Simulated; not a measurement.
## Two states of CrSe

```
CELL_PARAMETERS angstrom
0.00000 2.79451 2.79451
5.58903 0.00000 5.58903
2.79451 2.79451 0.00000
ATOMIC_POSITIONS crystal
Se 0.00000 0.00000 0.00000
Se 0.00000 0.50000 0.00000
Cr 0.25000 0.12500 0.25000
Cr 0.25000 0.62500 0.25000
```

Single point with LDA. Cutoff 420 eV, PAW datasets, 6×3×6 Γ-centred k mesh, methfessel-paxton filling (width 0.0144 eV).

State A: Cr3 along (-0.66, -0.17, -0.73), Cr4 along (-0.66, -0.17, -0.73) (spinors with spin-orbit coupling). State B: Cr3 along (0.71, 0.71, 0.00), Cr4 along (-0.71, -0.71, 0.00) (spinors with spin-orbit coupling).

**Question.** Compare the two self-consistent states.

**Answer.** State B is lower by 23.6 meV an atom at zero smearing.

| state | free energy (meV/atom) | largest moment in a small sphere (μB) | net moment (μB/cell) | gap on mesh (eV) | pressure (GPa) | largest force (eV/Å) |
| --- | --- | --- | --- | --- | --- | --- |
| A | 23.6 | 3.00 | 7.16 | metal | -1.2 | 0.00 |
| B | 0.0 | 2.84 | 0.00 | metal | -2.6 | 0.12 |

Origin: a known structure type with other elements, at an estimated volume, so it need not be a known compound. Caveats: the k mesh is coarse if the cell is a metal; the SCF threshold is loose for a stress.

Of two timed runs behind this (inputs of 4 atoms), the shorter took 3.8 min of wall time and the longer 4.1 min, on 2 threads (processor not recorded). The program was a development build.
